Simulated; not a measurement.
Molecular dynamics on a 1×1×1 supercell (4 atoms) of CdHgTe2 (ordering on zincblende), relaxed with r2SCAN. Forces come from r2SCAN in a plane-wave code: a Nosé-Hoover thermostat at fixed volume, 100 K, steps of 1.5 fs. Spin polarisation is off, nuclei are classical, and the run is far too short for thermal averages. The structure comes from a prototype and may be hypothetical.

```yaml
crystal:
  lattice:
    - [2.3233203813, 1.3413696475, 7.5697176049]
    - [-2.3233203813, 1.3413696475, 7.5697176049]
    - [0.0, -2.6827392951, 7.5697176049]
  atoms:
    - { symbol: Cd, position: [1.0003317132, 0.0003317132, 0.0003317132] }
    - { symbol: Hg, position: [0.4999851469, 0.4999851469, 0.4999851469] }
    - { symbol: Te, position: [0.3745431268, 0.3745431268, 0.3745431268] }
    - { symbol: Te, position: [0.875140013, 0.875140013, 0.875140013] }
kpoints:
  mp_grid: { grid: [4, 4, 4] }
hamiltonian:
  xc: r2scan
scf:
  occupations: { method: fermi_dirac, width: 0.02 }
md:
  ensemble: nvt_nose_hoover
  temperature: 100
  timestep: 1.5
  n_steps: 30
  initial_velocities: maxwell_boltzmann
  seed: 7315
```

Command: `dft run input.yaml --threads 4 --pin off --max-ram 3686MiB --backend cpu --events-out ev --progress --plain --runs-dir out`. It took 2.9 min on 4 threads of Arm Neoverse V1, with other jobs on the host; peak host memory 0.93 GiB.

| step | t (fs) | T (K) | free energy F from step 0 (meV/atom) | kinetic energy (meV/atom) | largest force (eV/Å) |
| --- | --- | --- | --- | --- | --- |
| 0 | 0 | 100 | 0.0 | 9.7 | 0.03 |
| 1 | 1.5 | 100 | 0.0 | 9.7 | 0.03 |
| 2 | 3 | 100 | 0.0 | 9.7 | 0.03 |
| 3 | 4.5 | 100 | 0.0 | 9.7 | 0.04 |
| 4 | 6 | 99 | 0.1 | 9.6 | 0.05 |
| 5 | 7.5 | 99 | 0.1 | 9.6 | 0.07 |
| 6 | 9 | 98 | 0.2 | 9.5 | 0.08 |
| 7 | 10.5 | 97 | 0.3 | 9.4 | 0.09 |
| 8 | 12 | 96 | 0.4 | 9.3 | 0.11 |
| 9 | 13.5 | 95 | 0.5 | 9.2 | 0.12 |
| 10 | 15 | 93 | 0.7 | 9.0 | 0.14 |
| 11 | 16.5 | 92 | 0.8 | 8.9 | 0.15 |
| 12 | 18 | 90 | 1.0 | 8.7 | 0.17 |
| 13 | 19.5 | 88 | 1.2 | 8.5 | 0.18 |
| 14 | 21 | 86 | 1.3 | 8.4 | 0.20 |
| 15 | 22.5 | 84 | 1.5 | 8.2 | 0.21 |
| 16 | 24 | 82 | 1.8 | 7.9 | 0.23 |
| 17 | 25.5 | 80 | 2.0 | 7.7 | 0.24 |
| 18 | 27 | 77 | 2.2 | 7.5 | 0.25 |
| 19 | 28.5 | 75 | 2.5 | 7.3 | 0.27 |
| 20 | 30 | 72 | 2.7 | 7.0 | 0.28 |
| 21 | 31.5 | 70 | 3.0 | 6.8 | 0.30 |
| 22 | 33 | 67 | 3.2 | 6.5 | 0.31 |
| 23 | 34.5 | 65 | 3.5 | 6.3 | 0.32 |
| 24 | 36 | 62 | 3.7 | 6.0 | 0.33 |
| 25 | 37.5 | 59 | 4.0 | 5.8 | 0.35 |
| 26 | 39 | 57 | 4.3 | 5.5 | 0.36 |
| 27 | 40.5 | 54 | 4.6 | 5.2 | 0.37 |
| 28 | 42 | 51 | 4.8 | 5.0 | 0.38 |
| 29 | 43.5 | 49 | 5.1 | 4.7 | 0.39 |
| 30 | 45 | 46 | 5.3 | 4.5 | 0.40 |

The temperature goes from 100 K to 46 K in 45 fs. The thermostat hasn't had time to restore it. The atoms start on their lattice sites with kinetic energy alone, so much of it first passes into potential energy. By the last step the atoms have moved 0.05 Å in the root mean square, the drift of the whole cell taken out, 0.08 Å at most.

Positions (Å) and forces (eV/Å) at step 30:
```
Cd   2.321   1.327   7.570    -0.083  -0.049   0.098
Hg  -0.022  -0.003  11.337     0.265   0.160   0.042
Te  -0.024  -0.026   8.511     0.141   0.088  -0.005
Te   0.061   0.045  19.903    -0.324  -0.199  -0.134
```
